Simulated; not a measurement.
## TaNO under strain — quadrupolar parameters

The cell is an entry of the Crystallography Open Database (COD), relaxed with PBE at fixed cell and then changed (z compressed by 3 %, ions relaxed).

```
Ta N O
1.0
     6.49310   -1.94545    0.00000
     6.49310    1.94545    0.00000
    -2.01263    0.00000    6.22467
Ta N O
4 4 4
Cartesian
  7.4127 0.0000 1.2483
  3.5609 0.0000 4.9764
  3.6104 0.0000 1.2059
  7.3632 0.0000 5.0188
  9.5717 0.0000 0.9469
  1.4019 0.0000 5.2778
  5.4991 0.0000 0.8915
  5.4745 0.0000 5.3332
  1.3148 0.0000 1.2814
  9.6588 0.0000 4.9433
  3.6492 0.0000 3.0849
  7.3244 0.0000 3.1398
```

Sites (sets of like atoms) are named by element and the number of their first atom in this list.

Method: Kohn–Sham DFT, PBE, plane waves and PAW, scalar-relativistic, 420 eV cutoff, Γ-centred 8×8×5 k-points, Fermi–Dirac smearing 0.02 eV.

C_Q = eQV_zz/h, which is 24.18 MHz for Q = 1 b and V_zz = 10²¹ V/m²; η = (V_xx − V_yy)/V_zz.

Ta-181: I = 7/2, Q = 3170 mb; ¹⁴N: I = 1, Q = 20.44 mb; ¹⁷O: I = 5/2, Q = -25.58 mb. Nuclear quadrupole moments: year-2017 set (Pyykkö).

```
site  atoms (order as listed)                             first shell  V_zz (10²¹ V/m²)     η  C_Q (MHz)
 Ta1                     1, 2  3 O at 1.89–1.99 Å, 3 N at 1.95–2.18 Å            -11.95  0.71       -916
 Ta3                     3, 4  2 O at 1.88–2.30 Å, 4 N at 1.91–2.16 Å             18.03  0.79       1382
  N5                     5, 6                     4 Ta at 2.03–2.18 Å             -0.60  0.03     -0.297
  N7                     7, 8                     3 Ta at 1.91–2.14 Å              1.88  0.81      0.930
  O9                    9, 10                     3 Ta at 1.99–2.30 Å             -3.18  0.67       1.97
 O11                   11, 12         2 Ta at 1.88–1.89 Å, angle 176°             -0.51  0.59      0.316
```

At O9 V_zz stands upright on the plane through its three neighbours (within 1°).

Without spin–orbit coupling the gradients at and beside Ta can be off by some per cent, at some sites by more. With these PAW files V_zz is typically within 2 to 3 % of all-electron values, but misses above 10 % occur on Ta. At this changed cell the PBE pressure is 11 GPa.

Cost: the run behind this (12 atoms in its input) needed 55 s on 4 threads of Intel Xeon 6975P-C (Granite Rapids), with a peak memory of 1.1 GiB. The command was `dft run input.yaml --threads 4 --pin off --max-ram 8192MiB --backend cpu --events-out ev --progress --plain --runs-dir out`. The host was shared, and the program was a development build.
